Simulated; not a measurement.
## ScAgN: from a trial structure to a relaxed crystal

Level of theory: DFT PBE, scalar-relativistic, plane waves, PAW. Cutoff 420 eV, Γ-centred k mesh, Gaussian smearing, no spin polarisation in the final step.

The start puts ScAgN on the sites of a reported ZrSiTe cell (P4/nmm, No. 129), with Sc in place of Zr, Ag in place of Si, N in place of Te, at a guessed volume.

```yaml
crystal:
  lattice:
    - [3.25838, 0.00000, 0.00000]
    - [0.00000, 3.25838, 0.00000]
    - [0.00000, 0.00000, 8.37905]
  atoms:
    - { symbol: Sc, position: [0.50000, 0.00000, 0.72380] }
    - { symbol: Sc, position: [0.00000, 0.50000, 0.27620] }
    - { symbol: Ag, position: [0.00000, 0.00000, 0.50000] }
    - { symbol: Ag, position: [0.50000, 0.50000, 0.50000] }
    - { symbol: N, position: [0.50000, 0.00000, 0.13990] }
    - { symbol: N, position: [0.00000, 0.50000, 0.86010] }
```

Cell and atoms relax at zero pressure; the relaxation can't lower the symmetry of the start. After a coarse first stage the cell is made exact in the group found at 0.06 Å.

Energies over the elements count from the elements' standard structures at the same level (N₂ as a molecule), with no empirical corrections.

Problem. Which crystal results?

Solution. It keeps P4/nmm (No. 129), but not the shape of the type it started on. Conventional cell: a = 3.467 Å, c = 8.002 Å. Around Sc lie 1 N at 2.01 Å and 4 N at 2.45 Å; Ag is coordinated by 4 Ag at 2.45 Å; N has 1 Sc at 2.01 Å and 4 Sc at 2.45 Å.

```xyz
6
Lattice="3.4672 0.0000 0.0000 0.0000 3.4672 0.0000 0.0000 0.0000 8.0020" Properties=species:S:1:pos:R:3 pbc="T T T"
Sc    1.7336    0.0000    6.9765
Sc    0.0000    1.7336    1.0254
Ag    0.0000    0.0000    4.0010
Ag    1.7336    1.7336    4.0010
N     1.7336    0.0000    0.9864
N     0.0000    1.7336    7.0156
```

Problem. What are its volume, energy, density and gap?

Solution. The volume per atom is 16.03 Å³. The density is 5.76 g/cm³, the energy over the elements is -0.54 eV/atom and the gap on the 12×12×6 mesh is 0 eV (a metal).

The final run used a 12×12×6 mesh on its 6-atom cell and 0.10 eV smearing. For metals, differences of a few meV/atom aren't resolved. Symmetry constrained the relaxation, so the result can be a saddle point. The steps took roughly 10 core-minutes in all.

Hardware used for the timed run behind this: one thread of Arm Neoverse N1. The host was shared with other jobs. The program was a development build.
